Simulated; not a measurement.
A relaxed cell of GaTePd3 is given with its symmetry left out. The cell was found from a structure generator's guess, not taken from experiment.

Theory: DFT PBE, scalar-relativistic, plane waves, PAW. Cutoff 420 eV, Γ-centred mesh, Gaussian smearing, no spin polarisation.

```yaml
crystal:
  lattice:
    - [5.00930, 0.00000, 0.00000]
    - [0.00000, 5.00930, 0.00000]
    - [0.00000, 0.00000, 5.00930]
  atoms:
    - { symbol: Ga, position: [0.00000, 0.00000, 0.00000] }
    - { symbol: Te, position: [0.50000, 0.50000, 0.50000] }
    - { symbol: Pd, position: [0.00000, 0.50000, 0.50000] }
    - { symbol: Pd, position: [0.50000, 0.00000, 0.50000] }
    - { symbol: Pd, position: [0.50000, 0.50000, 0.00000] }
```

Formation energies are uncorrected and refer to the elements' standard structures at the same level.

**Question.** What space group does it have?

**Answer.** Pm-3m (No. 221), the antiperovskite type. Conventional cell: a = 5.009 Å. Around Ga lie 12 Pd at 3.54 Å; Te has 6 Pd at 2.50 Å; Pd has 2 Te at 2.50 Å, 4 Ga at 3.54 Å and 8 Pd at 3.54 Å.

**Question.** What is its formation energy per atom?

**Answer.** +0.28 eV/atom. The separate elements lie lower, so it is unstable against them.

**Question.** Is it a metal?

**Answer.** Yes, bands cross the Fermi level on the 8×8×8 mesh.

The last run used an 8×8×8 mesh for its 5-atom cell and Gaussian smearing of 0.10 eV. These runs have no spin–orbit coupling, which can matter for Te. The reference form of Te is held partly by dispersion forces, which this level lacks. A structure relaxed within its symmetry needn't be a true minimum. Another cell of GaTePd3 relaxed alike, in Pm-3m, lies 210 meV/atom lower, so this cell isn't the stable form at this level.

Wall time of the runs with 5 atoms in the input, where recorded: PBE single point (2 runs), 3 to 13 s each; PBE cell relaxation (3 runs), 23 to 40 s each. They ran on one thread of Intel Xeon Platinum 8259CL (Skylake/Cascade Lake). Launch command: `dft run input.yaml --threads 1 --pin off --max-ram 2560MiB --backend cpu --events-out ev --progress --plain --runs-dir out`. Each time covers all that its run computed. The hosts were shared, and the program was a development build.
